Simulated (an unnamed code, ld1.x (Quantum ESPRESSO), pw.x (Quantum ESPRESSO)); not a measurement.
**From atom to crystal: ultrasoft potential for Ge**

ld1.x (Quantum ESPRESSO) 7.5 input, shortened:

```
&input
   title='Ge', zed=32., rel=1, dft='PBE', iswitch=3,
   config='[Ar] 3d10 4s2 4p2 4d-2'
 /
 &inputp
   pseudotype=3, tm=.true., lloc=-1, rcloc=1.75,
   nlcc=.false.,
   which_augfun='PSQ', rmatch_augfun=1.60
 /
6
4S  1  0   2.00   0.00  1.40  1.95  0.0
4S  1  0   0.00   0.10  1.40  1.95  0.0
4P  2  1   2.00   0.00  2.15  2.35  0.0
4P  2  1   0.00   0.15  2.15  2.35  0.0
4D  3  2  -2.00   0.20  1.70  2.30  0.0
4D  3  2  -2.00   2.60  1.70  2.30  0.0
 &test
   configts(1)='4s2 4p2'
 /
```

Atomic tests: cutoffs needed: 8 Ry and 12 Ry (the cutoffs (Ry, on a coarse ladder) from which the occupation-weighted sum of valence levels, in a spherical-Bessel basis at the reference potential, stays within 10 and 1 mRy of its value at 400 Ry); ghost test: no extra level below or beside the all-electron valence levels (s, p, d, f tested) (spherical-Bessel basis up to 400 Ry, 20 bohr box); largest excitation error: +56 meV (all-electron minus pseudo) for 4s1 4p0, out of 7 test configurations.

Crystal test: bcc Ge in pw.x 7.5, no spin, 14³ k-points, Fermi–Dirac smearing 0.01 Ry, cutoffs 40/320 Ry. The reference is all-electron LAPW (unnamed code) with the same functional, mesh and smearing; V0 and B0 come from Birch–Murnaghan fits to the pressures at five volumes. Errors are pseudo minus all-electron; Δ is the rms difference of the E(V) curves that follow from these fits, minima aligned, over ±6 % about the mean V0. Mesh and smearing are coarse, so the numbers serve the comparison and aren't converged zero-temperature values; the lattice is a test structure that the element need not adopt.

All-electron: a0 = 3.377 Å (V0 = 19.26 Å³/atom), B0 = 64.5 GPa.

Question: How far does the potential miss the all-electron equation of state?

Answer: mean pressure error (GPa): +0.28; a0 (Å): 3.382; a0 error (%): +0.15; B0 error (%): +2.4; Δ (meV/atom): 1.2.

| V (Å³/atom) | P all-electron (GPa) | P pseudo (GPa) |
| --- | --- | --- |
| 18.392 | 3.30 | 3.72 |
| 18.876 | 1.36 | 1.71 |
| 19.360 | -0.33 | -0.05 |
| 19.844 | -1.80 | -1.58 |
| 20.328 | -3.08 | -2.94 |

Question: At the middle volume, how do free energy and pressure move when the wave cutoff is lowered (ecutrho held at 320 Ry)?

Answer:

| cutoff (Ry) | shift of F (meV/atom) | shift of P (GPa) |
| --- | --- | --- |
| 18 | +4.6 | -0.04 |
| 24 | +1.0 | -0.01 |
| 32 | +0.5 | +0.00 |

Input at the middle volume:

```
&control
  calculation='scf', prefix='x', pseudo_dir='./', outdir='./tmp', tstress=.true., disk_io='none'
/
&system
  ibrav=0, nat=1, ntyp=1, ecutwfc=40, ecutrho=320, nbnd=9,
  occupations='smearing', smearing='fd', degauss=0.01
/
&electrons
  conv_thr=1e-09, mixing_beta=0.4, electron_maxstep=70
/
ATOMIC_SPECIES
Ge 1.0 Ge.UPF
CELL_PARAMETERS angstrom
  -1.69153811 1.69153811 1.69153811
  1.69153811 -1.69153811 1.69153811
  1.69153811 1.69153811 -1.69153811
ATOMIC_POSITIONS crystal
Ge 0.0000 0.0000 0.0000
K_POINTS automatic
14 14 14 0 0 0
```

```bash
pw.x < Ge.scf.in > Ge.scf.out
```

Lines of the output:

```
Message from routine setup:
     using ibrav=0 with symmetry is DISCOURAGED, use correct ibrav instead
     lattice parameter (alat)  =       5.5366  a.u.
     unit-cell volume          =     130.6478 (a.u.)^3
     number of electrons       =         4.00
     number of Kohn-Sham states=            9
     kinetic-energy cutoff     =      40.0000  Ry
     charge density cutoff     =     320.0000  Ry
     scf convergence threshold =      1.0E-09
     Exchange-correlation= PBE
     number of k points=   104  Fermi-Dirac smearing, width (Ry)=  0.0100
     iteration #  1     ecut=    40.00 Ry     beta= 0.40
     total energy              =      -7.85940396 Ry
     estimated scf accuracy    <       0.00143970 Ry
     iteration #  2     ecut=    40.00 Ry     beta= 0.40
     total energy              =      -7.85941151 Ry
     estimated scf accuracy    <       0.00046996 Ry
     iteration #  3     ecut=    40.00 Ry     beta= 0.40
     total energy              =      -7.85942921 Ry
     estimated scf accuracy    <       0.00000158 Ry
     iteration #  4     ecut=    40.00 Ry     beta= 0.40
     c_bands:  1 eigenvalues not converged
     total energy              =      -7.85942983 Ry
     estimated scf accuracy    <       0.00000001 Ry
     iteration #  5     ecut=    40.00 Ry     beta= 0.40
     total energy              =      -7.85942984 Ry
     estimated scf accuracy    <          1.7E-09 Ry
     iteration #  6     ecut=    40.00 Ry     beta= 0.40
     the Fermi energy is     7.5011 ev
!    total energy              =      -7.85942984 Ry
     estimated scf accuracy    <          1.3E-11 Ry
     smearing contrib. (-TS)   =      -0.00194174 Ry
     The total energy is F=E-TS. E is the sum of the following terms:
     one-electron contribution =       3.44135500 Ry
     hartree contribution      =       0.08682304 Ry
     xc contribution           =      -2.27774526 Ry
     ewald contribution        =      -9.10792087 Ry
     convergence has been achieved in   6 iterations
          total   stress  (Ry/bohr**3)                   (kbar)     P=       -0.49
     Message from routine punch:
     Nothing written, as per user request (disk_io='none')
```

The 8 pw.x runs together took about 55 s on one core of a shared server CPU.
